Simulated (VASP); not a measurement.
# LiSe6 (P6/mmm) in VASP: further runs

The runs below take LiSe6 through single point, with PBE.

Everything below comes from runs of VASP 6.6.1. Logs are shortened: lines on timing, memory, paths and dates and some standing lists are left out, and cuts for length are marked.

### Step 1. The cell of the first run

The structure is hexagonal, space group P6/mmm (No. 191). The conventional cell has a = 5.842 Å, b = 5.842 Å, c = 4.951 Å, α = 90.00°, β = 90.00°, γ = 120.00°. Li (site symmetry 6/mmm) is surrounded by 12 Se at 3.15 Å. Se (site symmetry m2m) is surrounded by 3 Se at 1.94 to 1.95 Å.

The cell was built by a generator and needn't be a form met in nature.

### Step 2. Single point, PBE (species swapped into the LiC6 type (P6/mmm, No. 191))

File INCAR:

```
PREC = Accurate
ENCUT = 520
EDIFF = 1E-6
ISMEAR = 0
SIGMA = 0.1
LREAL = F
LASPH = T
NELM = 100
ALGO = Normal
ISIF = 2
LWAVE = F
LCHARG = F
GGA = PE
NBANDS = 28
```

File KPOINTS:

```
regular mesh
0
Gamma
  3 3 4
```

File POSCAR:

```
LiSe6
1.0
    5.8424961400      0.0000000000      0.0000000000
   -2.9212480700      5.0597500800      0.0000000000
    0.0000000000      0.0000000000      4.9506730800
Li Se
1 6
Direct
    0.0000000000      0.0000000000      0.0000000000
    0.0000000000      0.3336124100      0.5000000000
    0.6663875900      0.6663875900      0.5000000000
    0.3336124100      0.0000000000      0.5000000000
    0.0000000000      0.6663875900      0.5000000000
    0.3336124100      0.3336124100      0.5000000000
    0.6663875900      0.0000000000      0.5000000000
```

Potentials or basis: VASP PAW PBE potentials, release 64 (Li_sv, Se).

Command:

```sh
$ cat potpaw_PBE.64/Li_sv/POTCAR potpaw_PBE.64/Se/POTCAR > POTCAR
$ mpirun -np 1 vasp_std > vasp.out
```

OUTCAR:

```text
PREC = Accurate
   ENCUT = 520
   EDIFF = 1E-6
   ISMEAR = 0
   LREAL = F
   LASPH = T
   NELM = 100
   ISIF = 2
   GGA = PE

 ion  position               nearest neighbor table
   1  0.000  0.000  0.000-
   2  0.000  0.334  0.500-   5 1.94   6 1.95   7 1.95
   3  0.666  0.666  0.500-   6 1.94   5 1.95   7 1.95
   4  0.334  0.000  0.500-   7 1.94   6 1.95   5 1.95
   5  0.000  0.666  0.500-   2 1.94   3 1.95   4 1.95
   6  0.334  0.334  0.500-   3 1.94   2 1.95   4 1.95
   7  0.666  0.000  0.500-   4 1.94   3 1.95   2 1.95

  LATTYP: Found a hexagonal cell.
 ALAT       =     5.8424961400
 C/A-ratio  =     0.8473558153

  Lattice vectors:

 A1 = (   5.8424961400,   0.0000000000,   0.0000000000)
 A2 = (  -2.9212480700,   5.0597500800,   0.0000000000)
 A3 = (   0.0000000000,   0.0000000000,   4.9506730800)

Analysis of symmetry for initial positions (statically):
=====================================================================
 Subroutine PRICEL returns:
 Original cell was already a primitive cell.

 Routine SETGRP: Setting up the symmetry group for a
 hexagonal supercell.

 Subroutine GETGRP returns: Found 24 space group operations
 (whereof 24 operations were pure point group operations)
 out of a pool of 24 trial point group operations.

The static configuration has the point symmetry D_6h.

Analysis of symmetry for dynamics (positions and initial velocities):
=====================================================================
 Subroutine PRICEL returns:
 Original cell was already a primitive cell.

 Routine SETGRP: Setting up the symmetry group for a
 hexagonal supercell.

 Subroutine GETGRP returns: Found 24 space group operations
 (whereof 24 operations were pure point group operations)
 out of a pool of 24 trial point group operations.

The dynamic configuration has the point symmetry D_6h.

 Subroutine INISYM returns: Found 24 space group operations
 (whereof 24 operations are pure point group operations),
 and found     1 'primitive' translations

----------------------------------------------------------------------------------------

                                     Primitive cell

  volume of cell :     146.3497

  direct lattice vectors                    reciprocal lattice vectors
     5.842496140  0.000000000  0.000000000     0.171159719  0.098819110  0.000000000
    -2.921248070  5.059750080  0.000000000     0.000000000  0.197638220  0.000000000
     0.000000000  0.000000000  4.950673080     0.000000000  0.000000000  0.201992736

  length of vectors
     5.842496140  5.842496141  4.950673080     0.197638220  0.197638220  0.201992736

  position of ions in fractional coordinates (direct lattice)
     0.000000000  0.000000000  0.000000000
     1.000000000  0.333612410  0.500000000
     0.666387590  0.666387590  0.500000000
     0.333612410  0.000000000  0.500000000
     1.000000000  0.666387590  0.500000000
     0.333612410  0.333612410  0.500000000
     0.666387590  0.000000000  0.500000000

  ion indices of the primitive-cell ions
   primitive index   ion index
                 1           1
                 2           2
                 3           3
                 4           4
                 5           5
                 6           6
                 7           7

----------------------------------------------------------------------------------------

 KPOINTS: regular mesh

Automatic generation of k-mesh.
 Grid dimensions read from file:
 generate k-points for:    3    3    4

 Generating k-lattice:

  Cartesian coordinates                     Fractional coordinates (reciprocal lattice)
     0.057053240  0.032939703  0.000000000     0.333333333 -0.000000000  0.000000000
     0.000000000  0.065879407  0.000000000     0.000000000  0.333333333  0.000000000
     0.000000000  0.000000000  0.050498184     0.000000000  0.000000000  0.250000000

  Length of vectors
     0.065879407  0.065879407  0.050498184

  Shift w.r.t. Gamma in fractional coordinates (k-lattice)
     0.000000000  0.000000000  0.000000000

 Subroutine IBZKPT returns following result:
 ===========================================

 Found      9 irreducible k-points:

 Following reciprocal coordinates:
            Coordinates               Weight
  0.000000  0.000000  0.000000      1.000000
  0.333333 -0.000000  0.000000      6.000000
  0.333333  0.333333  0.000000      2.000000
  0.000000  0.000000  0.250000      2.000000
  0.333333 -0.000000  0.250000     12.000000
  0.333333  0.333333  0.250000      4.000000
  0.000000  0.000000  0.500000      1.000000
  0.333333 -0.000000  0.500000      6.000000
  0.333333  0.333333  0.500000      2.000000
   k-points           NKPTS =      9   k-points in BZ     NKDIM =      9   number of bands    NBANDS=     28
   number of dos      NEDOS =    301   number of ions     NIONS =      7
   total plane-waves  NPLWV =  92160
   dimension x,y,z NGX =    48 NGY =   48 NGZ =   40
   dimension x,y,z NGXF=    96 NGYF=   96 NGZF=   80
   ions per type =               1   6
   NGX,Y,Z   is equivalent  to a cutoff of  13.66, 13.66, 13.43 a.u.
   NGXF,Y,Z  is equivalent  to a cutoff of  27.32, 27.32, 26.86 a.u.
 SYSTEM =  unknown system
   PREC   = accura    normal or accurate (medium, high low for compatibility)
   ISTART =      0    job   : 0-new  1-cont  2-samecut
   ICHARG =      2    charge: 1-file 2-atom 10-const
   ISPIN  =      1    spin polarized calculation?
   LNONCOLLINEAR =      F non collinear calculations
   LSORBIT =      F    spin-orbit coupling
   LASPH  =      T    aspherical Exc in radial PAW
   ENCUT  =  520.0 eV  38.22 Ry    6.18 a.u.  10.86 10.86  9.20*2*pi/ulx,y,z
   NELM   =    100;   NELMIN=  2; NELMDL= -5     # of ELM steps
   EDIFF  = 0.1E-05   stopping-criterion for ELM
   LREAL  =      F    real-space projection
   EDIFFG = 0.1E-04   stopping-criterion for IOM
   NSW    =      0    number of steps for IOM
   IBRION =     -1    ionic relax: 0-MD 1-quasi-New 2-CG
   NFREE  =      0    steps in history (QN), initial steepest desc. (CG)
   ISIF   =      2    stress and relaxation
   ISYM   =      2    0-nonsym 1-usesym 2-fastsym
   POTIM  = 0.5000    time-step for ionic-motion
   TEBEG  =    0.0;   TEEND  =   0.0 temperature during run
   PSTRESS=    0.0 pullay stress
   NELECT =      39.0000    total number of electrons
   NUPDOWN=      -1.0000    fix difference up-down
   EMIN   =  10.00;   EMAX   =-10.00  energy-range for DOS
   EFERMI =   0.00;   METHOD = LEGACY
   ISMEAR =     0;   SIGMA  =   0.10  broadening in eV -4-tet -1-fermi 0-gaus
   EFERMI_NEDOS =   21; number of points for ismear=-14 and -15
   IALGO  =     38    algorithm
   IMIX   =      4    mixing-type and parameters
     AMIX     =   0.40;   BMIX     =  1.00
     AMIX_MAG =   1.60;   BMIX_MAG =  1.00
  volume/ion in A,a.u.               =      20.91       141.09
  Fermi-wavevector in a.u.,A,eV,Ry     =   1.053495  1.990817 15.100447  1.109852
  Thomas-Fermi vector in A             =   2.188619
   LORBIT       =      0    0 simple, 1 ext, 2 COOP (PROOUT), +10 PAW based schemes
   GGA     = PE    functional components
   LHFCALC =     F    Hartree Fock is set to
   AEXX    =    0.0000 exact exchange contribution
   IVDW    =     0    specifies the selected vdW correction
   LEPSILON=     F    determine dielectric tensor
   LRPA    =     F    only Hartree local field effects (RPA)
 non-spin polarized calculation
 Gauss-broadening in eV      SIGMA  =   0.10
  energy-cutoff  :      520.00
  volume of cell :      146.35
 maximum number of plane-waves:      3955
 NGX is ok and might be reduce to    48
   NGX = 21   NGY = 21   NGZ = 19

 number of electron      39.0000002 magnetization

 Free energy of the ion-electron system (eV)
  ---------------------------------------------------
  ext. energy  EPLUGINS =         0.00000000
  ---------------------------------------------------
  free energy    TOTEN  =        10.05178980 eV

  energy without entropy =       10.08535935  energy(sigma->0) =       10.06857458

 E-fermi :   6.4560     XC(G=0):  -8.9314

 val. band max:        6.4093355463   @ k =   0.3333  -0.0000   0.2500
 cond. band min:       6.4628872817   @ k =   0.3333   0.3333   0.0000
 fundamental gap:      0.0535517355
 Fermi energy:         6.4560496660

 k-point     1 :       0.0000    0.0000    0.0000
  band No.  band energies     occupation
      1     -42.4288      2.00000
      2     -16.4890      2.00000
      3     -12.0981      2.00000
      4     -12.0981      2.00000
      5     -12.0685      2.00000
      6     -12.0685      2.00000
[... 20 lines left out ...]
     27       9.2142      0.00000
     28       9.2657      0.00000

 k-point     2 :       0.3333   -0.0000    0.0000
  band No.  band energies     occupation
      1     -42.4288      2.00000
      2     -15.9114      2.00000
      3     -14.2628      2.00000
      4     -13.3745      2.00000
      5     -11.0129      2.00000
      6      -9.5129      2.00000
[... 20 lines left out ...]
     27       9.7889      0.00000
     28      10.6261      0.00000

 k-point     3 :       0.3333    0.3333    0.0000
  band No.  band energies     occupation
      1     -42.4287      2.00000
      2     -14.8303      2.00000
      3     -14.7982      2.00000
      4     -14.7982      2.00000
      5      -8.8645      2.00000
      6      -8.8410      2.00000
[... 20 lines left out ...]
     27      10.3200      0.00000
     28      10.4107      0.00000

 k-point     4 :       0.0000    0.0000    0.2500
  band No.  band energies     occupation
      1     -42.4287      2.00000
      2     -16.4843      2.00000
      3     -12.0921      2.00000
      4     -12.0921      2.00000
      5     -12.0637      2.00000
      6     -12.0637      2.00000
[... 113 lines left out ...]
     27       9.2389      0.00000
     28       9.9868      0.00000

 k-point     8 :       0.3333   -0.0000    0.5000
  band No.  band energies     occupation
      1     -42.4287      2.00000
      2     -15.9017      2.00000
      3     -14.2524      2.00000
      4     -13.3636      2.00000
      5     -11.0033      2.00000
      6      -9.5023      2.00000
[... 20 lines left out ...]
     27      10.4762      0.00000
     28      11.1295      0.00000

 k-point     9 :       0.3333    0.3333    0.5000
  band No.  band energies     occupation
      1     -42.4287      2.00000
      2     -14.8221      2.00000
      3     -14.7871      2.00000
      4     -14.7871      2.00000
      5      -8.8572      2.00000
      6      -8.8297      2.00000
[... 20 lines left out ...]
     27      10.3544      0.00000
     28      10.3708      0.00000

------------------------ aborting loop because EDIFF is reached ----------------------------------------

  FORCE on cell =-STRESS in cart. coord.  units (eV):
  Direction    XX          YY          ZZ          XY          YZ          ZX
  --------------------------------------------------------------------------------------
  -------------------------------------------------------------------------------------
  Total      141.2703409    141.2703409     -0.0901663      0.0000000     -0.0000000      0.0000000
  in kB     1546.5708738   1546.5708746     -0.9871041      0.0000000     -0.0000000      0.0000000
  external PRESSURE =    1030.7182148 kB  Pullay stress =       0.0000000 kB

 VOLUME and BASIS-vectors are now :
 -----------------------------------------------------------------------------
  energy-cutoff  :      520.00
  volume of cell :      146.35
      direct lattice vectors                 reciprocal lattice vectors
     5.842496140  0.000000000  0.000000000     0.171159719  0.098819110  0.000000000
    -2.921248070  5.059750080  0.000000000     0.000000000  0.197638220  0.000000000
     0.000000000  0.000000000  4.950673080     0.000000000  0.000000000  0.201992736

 POSITION                                       TOTAL-FORCE (eV/Angst)
 -----------------------------------------------------------------------------------
      0.00000      0.00000      0.00000         0.000000     -0.000000      0.000000
     -0.97456      1.68800      2.47534        -0.141392      0.244898      0.000000
      1.94668      3.37175      2.47534        -0.141392     -0.244898     -0.000000
      1.94913      0.00000      2.47534         0.282784     -0.000000     -0.000000
     -1.94668      3.37175      2.47534         0.141392     -0.244898      0.000000
      0.97456      1.68800      2.47534         0.141392      0.244898      0.000000
      3.89337      0.00000      2.47534        -0.282784     -0.000000      0.000000
 -----------------------------------------------------------------------------------
    total drift:                                0.000000      0.000000      0.000000

  FREE ENERGIE OF THE ION-ELECTRON SYSTEM (eV)
  ---------------------------------------------------
  free  energy   TOTEN  =        10.0517898044 eV

  energy  without entropy=       10.0853593490  energy(sigma->0) =       10.06857458
```

Wall time 58 s (1 thread of AMD EPYC 7R13 (Zen 3), shared host); peak memory 0.25 GiB.

Results:

| Item | Value |
| --- | --- |
| Free energy | 10.0518 eV |
| Largest force | 0.283 eV/Å |
| Band gap on the k mesh | none (metal or under the smearing width) |

Forces on the atoms (eV/Å):
```
Li   0.000  0.000  0.000
Se  -0.141  0.245  0.000
Se  -0.141 -0.245  0.000
Se   0.283  0.000  0.000
Se   0.141 -0.245  0.000
Se   0.141  0.245  0.000
Se  -0.283  0.000  0.000
```

Caveat: the k mesh is coarse (spacing up to 0.41 Å⁻¹), so the values aren't converged; the cutoff is under 1.25 times the usual one of these potentials, so pressure, stress and relaxed cells hold a basis-set (Pulay) error; the pressure on the cell as given is tens of GPa.

(Continued in part 2 of 2.)
